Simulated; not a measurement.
# LaSe (rocksalt): response to moved atoms and strain

How does LaSe (rocksalt) push back when it is distorted? Each run changes the relaxed cell in one way.

Method: DFT HSE06, scalar-relativistic, plane waves, PAW.

## 1. The structure to begin with

Symmetry: Fm-3m, No. 225, cubic system. The conventional cell has a = 6.074 Å, b = 6.074 Å, c = 6.074 Å, α = 90.00°, β = 90.00°, γ = 90.00°. La (site symmetry m-3m) is surrounded by 6 Se at 3.04 Å. Around Se (site symmetry m-3m) lie 6 La at 3.04 Å.

As a file:

```cif
data_structure
_symmetry_space_group_name_H-M 'P 1'
_symmetry_Int_Tables_number 1
_cell_length_a 4.2951
_cell_length_b 4.2951
_cell_length_c 4.2951
_cell_angle_alpha 60.000
_cell_angle_beta 60.000
_cell_angle_gamma 60.000
_cell_volume 56.03
loop_
_atom_site_label
_atom_site_type_symbol
_atom_site_fract_x
_atom_site_fract_y
_atom_site_fract_z
_atom_site_occupancy
La1 La 0.50000 0.50000 0.50000 1
Se1 Se 0.00000 0.00000 0.00000 1
```

This cell comes from an earlier session at HSE06: 28.013 Å³/atom at 0.00 GPa, on a 6×6×6 mesh.

The changes: atom 2 (Se) moved 0.02 Å along z; strain e3 = +0.02, atoms carried along.

## 2. Atom 2 (Se) moved 0.02 Å along z

input.yaml

```yaml
crystal:
  lattice:
    - [0.0, 3.0370719092, 3.0370719092]
    - [3.0370719092, 0.0, 3.0370719092]
    - [3.0370719092, 3.0370719092, 0.0]
  atoms:
    - { symbol: La, position: [0.5, 0.5, 0.5] }
    - { symbol: Se, position: [0.0032926451, 0.0032926451, -0.0032926451] }
basis:
  ecutwfc: 420
  ecutrho_ratio: 4
kpoints:
  mp_grid: { grid: [6, 6, 6] }
hamiltonian:
  xc: hse06
scf:
  occupations: { method: gaussian, width: 0.05 }
output:
  forces: true
  stress: true
  eigenvalues: true
  write_density: true
  write_potential: true
  elf: true
  volumetric_format: npy
```

Run with:

```sh
$ dft run input.yaml --threads 4 --pin off --max-ram 8192MiB --backend cpu --events-out ev --progress --plain --runs-dir out
```

The runs that follow: Strain e3 = +0.02, atoms carried along.

Q: Predict the outcome of this session. Wanted: for each run, change; change of free energy; largest force; largest change of stress.

**Answer**, as computed:

| change | change of free energy (meV/atom) | largest force (eV/Å) | largest change of stress (GPa) |
| --- | --- | --- | --- |
| atom 2 (Se) moved 0.02 Å along z | 0.65 | 0.130 | 0.03 |
| strain e3 = +0.02, atoms carried along | 6.02 | 0.000 | 3.26 |

Moving atom 2 by 0.02 Å meets a restoring force of 0.130 eV/Å along the move, a force constant of about 6.5 eV/Å². The strain e3 = +0.02 changes that stress component by -3.26 GPa (compression positive), a ratio of 163 GPa; that is a secant over a finite strain with the atoms carried along, not the elastic constant. No change lowers the energy by more than 0.5 meV/atom; other distortions weren't tried. Spin polarisation wasn't allowed in this run. The program warned that the SCF threshold is loose for the stress of this hybrid run. For a metal under a hybrid functional this mesh is coarse.

Cost: 3 timed runs behind this (HSE06 single point; inputs of 2 atoms) took 23 s to 1.7 min of wall time each, on 4 threads of Intel Xeon Platinum 8488C (Sapphire Rapids). The hosts were shared, so the times are rough. The program was a development build.
